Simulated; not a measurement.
Input

```yaml
crystal:
  lattice:
    - [3.4914362049, 0.0, 0.0]
    - [-1.7457181025, 3.0236724491, 0.0]
    - [0.0, 0.0, 5.4501629327]
  atoms:
    - { symbol: "Y", position: [0.3333333333, 0.6666666667, 0.25] }
    - { symbol: "Y", position: [0.6666666667, 0.3333333333, 0.75] }
hamiltonian:
  xc: lda
  pseudopotentials:
    kind: paw
    paw:
      "Y": "pseudopotentials/Y.paw"
basis:
  ecutwfc: 420
  fft_grid_basis: typed
kpoints:
  mp_grid: { grid: [17, 17, 10], shift: [0, 0, 0] }
magnetization:
  spin_polarized: false
scf:
  occupations: { method: fermi_dirac, width: 0.1 }
output:
  stress: true
```

Terminal output

```
Warning: the record states the generating functional pbe (its physics header spells it `PBE`), which answers neither for hamiltonian.xc's functional nor for the lda family's — results may be inconsistent (PPs are generated against a specific XC)
Engine: dft, x86_64-unknown-linux-gnu
Pseudopotentials: kind: paw
Pseudopotential: Y, paw, valence charge 11, recommended cutoff 420 eV (normal) 
Functional definition: SPW92
  exchange = slater_x
  correlation = pw_c
Crystal: 2 atoms, lattice volume = 57.537 Å³
Basis set: ecut = 420 eV, 1105 PW (Γ)
Bands: 15, of which v1, the nominal top of the filled ones, is band 11 counted from 1 (10 counted from 0)
Symmetry: 24 space group operations
Space group: P63/mmc (ITA 194), of the structure as read, at distance tolerance 3.9e-5 Å
k-points: 198 of 2890
Non-local potential: Y, projectors of the file, l = 0: 3, l = 1: 2, l = 2: 2, l = 3: 1
PAW form: soft (Blöchl's): semilocal exchange-correlation on the pseudo side does not see the compensation charge
PAW frozen core: Y, regenerated for the run's functional, and the local potential with it (the file was generated under x = pbe(κ = 0.804, μ = 0.2195149727645171), c = pbe(β = 0.06672455060314922))
PAW one-centre angular grid: Y, 590 points (default); XC on 64 Gauss nodes
Initial density: superposition of atomic densities (neutral atoms: chi_scale 0, normalization atom), corrected by the library's trained network
Initial wavefunctions: pseudopotential atomic-orbital guess
Functional: x = slater, c = lda
SCF iter   1: F=—  HF=-7491.158964 eV  |F-HF|=—  |Δ(HF+E_count)|=         —  Δρ=5.32e-3  dr2=4.73e-3  ethr=1.77e-3  ⟨swp⟩=4.5  Hψ=13100  notcnv=0
SCF iter   2: F=—  HF=-7491.158248 eV  |F-HF|=—  |Δ(HF+E_count)|=   7.16e-4  Δρ=2.87e-3  dr2=1.55e-3  ethr=2.15e-5  ⟨swp⟩=2.5  Hψ=5930  notcnv=0
SCF iter   3: F=—  HF=-7491.158031 eV  |F-HF|=—  |Δ(HF+E_count)|=   2.17e-4  Δρ=3.51e-4  dr2=5.10e-5  ethr=7.07e-6  ⟨swp⟩=2.2  Hψ=4582  notcnv=0
SCF iter   4: F=—  HF=-7491.158021 eV  |F-HF|=—  |Δ(HF+E_count)|=   9.28e-6  Δρ=1.53e-4  dr2=1.12e-5  ethr=2.32e-7  ⟨swp⟩=2.1  Hψ=4749  notcnv=0
SCF iter   5: F=—  HF=-7491.158020 eV  |F-HF|=—  |Δ(HF+E_count)|=   9.53e-7  Δρ=1.87e-5  dr2=2.27e-7  ethr=5.07e-8  ⟨swp⟩=3.0  Hψ=5307  notcnv=0
SCF iter   6: F=-7491.158020 eV  HF=-7491.158020 eV  |F-HF|=1.31e-8  |Δ(HF+E_count)|=   5.33e-8  Δρ=6.09e-6  dr2=1.82e-8  ethr=4.55e-10  ⟨swp⟩=4.0  Hψ=9406  notcnv=0
SCF 1 converged in 6 iterations: F = -7491.158020 eV  dr2 = 1.82e-8
SCF converged after 6 iterations
Free energy (F): -7491.158020 eV
Harris-Foulkes:  -7491.158020 eV  (|F-HF|=1.31e-8)
Internal energy: -7491.046864 eV  (E = F + TS)
E sigma→0 (E₀):  -7491.102442 eV
Entropy (-TS):   -0.111156 eV (-55.578 meV/atom)
Fermi energy:    10.658903 eV
--- Per-component energies (eV) ---
  E_band       = -208.648916
  E_kinetic    = 614.505484
  E_local      = -1140.029158  (includes V_loc(G=0)·N_el)
  E_nonlocal   = 109.154498
  E_hartree    = 359.787831
  E_xc         = -344.207717
  E_vxc        = -398.122579  (∫ρ·V_xc dr)
  E_paw        = -5449.090406  (= ΣΔE_a)
  E_vpaw       = -113.728564  (= ΣTr[D̂ρ^β])
  E_aug_tail   = 0.000003  (compensation charges beyond the density's cutoff)
  E_ewald      = -1641.826572
  E_core_change = 0.659172  (= ΣΔE_core)
  E_smearing   = -0.111156  (= −TS)
  E_closure    = 0.000000  (closes the sum)
  Σ components = -7491.158020   (vs F -7491.158020, Δ=0.00e0)
--- Stress (GPa, compression-positive) ---
        1.901196      -0.000000       0.000000
       -0.000000       1.901196       0.000000
        0.000000       0.000000       2.151481
  P = ⅓ Tr σ = 1.9846 GPa (19.846 kbar)
```

Time and hardware: a run of the calculation behind this (2 atoms in its input) took 1.1 s of wall time on 4 threads (processor not recorded). The program was a development build.
